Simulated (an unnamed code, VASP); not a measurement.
## MnS in VASP and in the unnamed code

```xyz
4
Lattice="2.8914 2.8914 0.0000 -2.8914 2.8914 0.0000 0.0000 0.0000 5.7827" Properties=species:S:1:pos:R:3 pbc="T T T"
Mn    0.0000    0.0000    0.0000
Mn    0.0000    2.8914    2.8914
S     1.4457    1.4457    1.4457
S    -1.4457    1.4457    4.3370
```

The cell was built by a generator and needn't be a form met in nature.

Alike in both runs: task single point; functional PBE; k mesh 6 × 6 × 4; occupations gaussian, width 0.1 eV; collinear spin.

```csv
,VASP,unnamed code
version,VASP 6.6.1,unnamed code
potentials or method,"VASP PAW PBE potentials, release 64 (Mn_pv, S)",PAW plane waves
plane-wave cutoff (eV),520,420
valence electrons in the cell,38,42
```

|  | VASP | unnamed code | unnamed code less VASP |
| --- | --- | --- | --- |
| gap on the k mesh at the Fermi level (eV) | 1.66 | 1.67 | +0.006 |
| pressure (GPa) | -6.6 | -6.6 | -0.02 |
| largest component of the traceless stress (GPa) | 0.25 | 0.26 | +0.008 |
| net moment per atom (μB) | 0.00 | 0.00 | 0.000 |
| size of the moment on the site where the two differ most (μB) | 4.24 | 4.14 | -0.104 |

Site moments also hang on the region over which each program counts them. The functional is the same, so the differences come from potentials, cutoffs and numerics. The two sets of potentials don't hold the same shells in valence. The unnamed code warned: «stability_check_not_made».

A k mesh can miss the band edges. A hybrid or GW would open this gap; PBE tends to underestimate it.

Run times:

- unnamed code: 66 s of wall time on 1 thread of an Intel Xeon Platinum 8488C (Sapphire Rapids), started by `dft run input.yaml --threads 1 --pin off --max-ram 2560MiB --backend cpu --events-out ev --progress --plain --runs-dir out`.

Each run was timed once on a host shared with other jobs, which can slow it. A run may also have computed things that aren't shown. The unnamed code was a development build.
